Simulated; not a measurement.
Electrostatic potentials at the Ti nuclei in Ti₅Si₃ at a changed volume

Cell: a structure deposited in the COD, relaxed with PBE at fixed cell and then changed (volume scaled by 0.98, ions relaxed).

```cif
data_Ti5Si3
_symmetry_space_group_name_H-M 'P6_3/mcm'
_symmetry_Int_Tables_number 193
_cell_length_a 7.4149
_cell_length_b 7.4149
_cell_length_c 5.1274
_cell_angle_alpha 90.000
_cell_angle_beta 90.000
_cell_angle_gamma 120.000
loop_
_atom_site_label
_atom_site_type_symbol
_atom_site_symmetry_multiplicity
_atom_site_Wyckoff_symbol
_atom_site_fract_x
_atom_site_fract_y
_atom_site_fract_z
Ti1 Ti 4 d 0.3333 0.6667 0.0000
Ti5 Ti 6 g 0.2496 0.0000 0.2500
Si Si 6 g 0.6078 0.0000 0.2500
```

One atom of each set is listed.

Computed with an electronic-structure code: DFT, PBE, plane waves and PAW, scalar-relativistic, 420 eV cutoff, Γ-centred 6×6×7 k-points, Fermi–Dirac smearing 0.05 eV.

The potential at a nucleus is that of all electrons and the other nuclei. A higher potential binds the core electrons more strongly, so differences between sites of one element are the initial-state part of core-level shifts.

Q: Rank the Ti sites by the potential at the nucleus, lowest first, and give each against the lowest.
A. Ti1: 8 Ti at 2.56–3.11 Å, 6 Si at 2.62 Å
B. Ti5: 5 Si at 2.55–2.77 Å, 10 Ti at 3.11–3.21 Å

A: A (0.00 V), B (0.77 V).

The run behind this (16 atoms in its input) took 10 s of wall time on 4 threads of AMD EPYC 9R45 (Zen 5), with a peak memory of 1.2 GiB. Launch command: `dft run input.yaml --threads 4 --pin off --max-ram 8192MiB --backend cpu --events-out ev --progress --plain --runs-dir out`. The host was shared, so the time is rough. The program was a development build.
